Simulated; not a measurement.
Competing defect configurations in 4H-SiC, charge −1

Calculated with an electronic-structure code (density functional theory, PAW, plane waves); no spin–orbit coupling unless a column names it. Supercell Si96C95B, charge −1, a = 12.312 Å, b = 15.994 Å, c = 10.076 Å, α = 90.00°, β = 90.00°, γ = 90.00°, the single k point (¼, ¼, ¼) without its symmetry partners. All starts hold the same atoms, so total energies compare directly. Each was relaxed with PBEsol in a fixed cell; other functionals are single points on PBEsol atoms.

Starts (places in fractions of the cell):
- start 1: B started on a C site at (0.500, 0.444, 0.438) (h site)
- start 2: B started on a C site at (0.375, 0.500, 0.687) (k site)

Task: Which start is likely to end lowest, and by about how much?

Result: PBEsol: start 2, by 0.07 eV over the next; r²SCAN: start 2, by 0.08 eV over the next; HSE06: start 2, by 0.07 eV over the next.

| start | PBEsol energy above the lowest (eV) | r²SCAN energy above the lowest (eV) | HSE06 energy above the lowest (eV) | moment (μB; PBEsol, HSE06) | nearest atoms at the end (Å) |
| --- | --- | --- | --- | --- | --- |
| start 1 | 0.07 | 0.08 | 0.07 | 0 (no spin) | Si 1.91, Si 1.91, Si 1.91, Si 1.92 |
| start 2 | 0.00 | 0.00 | 0.00 | 0 (no spin) | Si 1.91, Si 1.91, Si 1.91, Si 1.91 |

The functionals agree on the lowest. By HSE06 the Boltzmann weight of the second against the lowest is about 0.4 at 1000 K, before site counts and vibrations.

Nearest atoms count from the first placed atom, else from the first vacant site. Each end is a point of small forces, not tested as a minimum, and a lower structure may exist that no start reached.

Wall times with 192 atoms in the input: PBEsol relaxation (2 runs), 14 to 16 s each on one NVIDIA H100 GPU, with 4 threads; r2SCAN single point (2 runs), 16 to 17 s each on one NVIDIA H100 GPU, with 4 threads; HSE06 single point (2 runs), 2 to 2.4 min each on one NVIDIA GB300 or H100 GPU, with 4 to 8 threads. They ran on one NVIDIA GB300 or H100 GPU, with 4 to 8 threads of AMD EPYC 7R13 or Arm Neoverse V2. Each time covers all that its run computed. The hosts were shared with other jobs. The program was a development build.
